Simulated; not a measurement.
The elements of this relaxed trial crystal are hidden behind letters.

```
lattice vectors (Å)
   4.4571    0.0000    0.0000
  -2.2286    3.8600    0.0000
   0.0000    0.0000   14.7036
fractional positions
X 0.6667 0.3333 0.7502
X 0.3333 0.6667 0.9940
X 0.3333 0.6667 0.5058
Z 0.6667 0.3333 0.2519
Q 0.6667 0.3333 0.4466
Q 0.6667 0.3333 0.9344
Q 0.3333 0.6667 0.1772
Q 0.3333 0.6667 0.6901
```

These are results of an electronic-structure code, DFT PBE, scalar-relativistic, plane waves, PAW, not measurements. Cutoff 420 eV, Γ-centred 12×12×4 mesh (8-atom cell), Gaussian smearing of 0.02 eV, no spin polarisation.

* Space group: P3m1 (No. 156)
* Conventional cell: a = 4.457 Å, c = 14.704 Å
* Volume per atom: 31.62 Å³
* Density: 4.48 g/cm³
* Formation energy: −0.140 eV/atom
* Gap on the 12×12×4 mesh of the 8-atom cell: 0.54 eV

Energies are uncorrected and count from the elements' standard states at the same level.

**Question.** X is a p-block element of period 3, Z is a p-block element of period 5 and Q is a p-block element of period 5. Which elements are they?

**Answer.** X = Al, Z = In, Q = Sb, so the formula is Al3InSb4. Density times volume gives a mean mass of 4.48 × 31.62/1.6605 = 85.3 u per atom, and this set has 85.4 u. Al on its first site is surrounded by 4 Sb at 2.71–2.72 Å; around In lie 4 Sb at 2.80–2.86 Å; Sb on its first site is surrounded by 3 Al at 2.72 Å and 1 In at 2.86 Å; 5 more sites not described. Other sets within the hints have nearly the same mass, so mass alone doesn't settle it; this one was computed.

Spin–orbit coupling, which can matter for Sb, is left out. Kohn–Sham gaps at this level usually fall short of measured ones. The missing spin–orbit coupling can work the other way here. A structure relaxed within its symmetry needn't be a true minimum. Another cell of Al3InSb4 relaxed alike, in Pmm2, lies 14 meV/atom lower, so this cell isn't the stable form at this level.

Wall-clock times with 8 atoms in the input, where recorded: PBE single point, 8.9 s; PBE cell relaxation (3 runs), 84 s to 5.5 min each. They ran on one thread of Arm Neoverse V2. Launch command: `dft run input.yaml --threads 1 --pin off --max-ram 2560MiB --backend cpu --events-out ev --progress --plain --runs-dir out`. Each time covers all that its run computed. The hosts were shared, so the times are rough. The program was a development build.
